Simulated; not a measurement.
**What strain does to MgSiO3 (cubic perovskite)**

MgSiO3 built on the cubic perovskite prototype, relaxed with r2SCAN. Space group Pm-3m (No. 221), cubic; a = 3.496 Å in the conventional setting, 8.54 Å³ an atom. Around Mg lie 12 O at 2.47 Å; around Si lie 6 O at 1.75 Å; around O lie 2 Si at 1.75 Å and 4 Mg at 2.47 Å.

The axes x, y and z are those of this cell:
```yaml
crystal:
  lattice:
    - [3.49564, 0.00000, 0.00000]
    - [0.00000, 3.49564, 0.00000]
    - [0.00000, 0.00000, 3.49564]
  atoms:
    - { symbol: Mg, position: [0.00000, 0.00000, 0.00000] }
    - { symbol: Si, position: [0.50000, 0.50000, 0.50000] }
    - { symbol: O, position: [0.50000, 0.50000, 0.00000] }
    - { symbol: O, position: [0.50000, 0.00000, 0.50000] }
    - { symbol: O, position: [0.00000, 0.50000, 0.50000] }
```

Unstrained: The PBE gap is indirect, 2.681 eV (R to Γ), below the direct gap of 4.127 eV at R. With r2SCAN the valence top lies at R and the conduction bottom at Γ, 3.546 eV higher; the smallest vertical gap, at R, is 5.061 eV. HSE06 gives an indirect gap of 4.352 eV, from R to Γ; the least direct gap is 5.838 eV at R. Meshes: PBE 8×8×8, r2SCAN 8×8×8, HSE06 4×4×4. Strains are changes of length per length. After each strain the atoms were relaxed again with r2SCAN within the symmetry that the strain leaves, so tilts or polar shifts that break it weren't tested; points keep the names that they have in the unstrained zone. The calculation is spin-unpolarised, and the structure need not be a phase that has been made.

Changes of the least gap in eV (an overlap counts as a negative gap):
```
                                                      strain  volume change (%)  space group     PBE  r2SCAN   HSE06  energy rise, r2SCAN (meV/atom)
                            isotropic +3.0 % on every length               +9.3        Pm-3m  -0.310  -0.326  -0.345                            50.1
epitaxial +1.5 % in the xy plane, free normal strain -1.31 %               +1.7       P4/mmm  -0.090  -0.093  -0.092                             4.7
                                     uniaxial -2.5 % along x               -2.5       P4/mmm  +0.060  +0.065  +0.075                             7.2
                            isotropic -0.5 % on every length               -1.5        Pm-3m  +0.054  +0.057  +0.061                             1.6
```

Isotropic +3.0 % on every length. HSE06: the gap goes from 4.352 to 4.007 eV (-0.345 eV). Stress change with r2SCAN, compression positive: xx -18.83, yy -18.83, zz -18.83 GPa. For HSE06, dE_g/d ln V = -3.9 eV over this step.

Epitaxial +1.5 % in the xy plane, free normal strain -1.31 %. HSE06: the gap goes from 4.352 to 4.260 eV (-0.092 eV). Stress change with r2SCAN, compression positive: xx -5.74, yy -5.74, zz -0.03 GPa.

Uniaxial -2.5 % along x, other directions held. HSE06: the gap goes from 4.352 to 4.427 eV (+0.075 eV). Stress change with r2SCAN, compression positive: xx +11.25, yy +4.87, zz +4.87 GPa.

Isotropic -0.5 % on every length. HSE06: the gap goes from 4.352 to 4.413 eV (+0.061 eV). Stress change with r2SCAN, compression positive: xx +3.94, yy +3.94, zz +3.94 GPa. For HSE06, dE_g/d ln V = -4.0 eV over this step.

The meshes of the hybrids are coarse, so their gaps aren't converged to the digits shown.

Wall times with 5 atoms in the input: PBE single point (5 runs), 1.4 to 2.5 s each; r2SCAN single point (5 runs), 3.5 to 7.2 s each; HSE06 single point (5 runs), 16 to 20 s each. They ran on 2 threads (processor not recorded). Launch command: `dft run input.yaml --threads 2 --pin off --max-ram 2211MiB --backend cpu --events-out ev --progress --plain --runs-dir out`. Each time covers all that its run computed. The program was a development build.
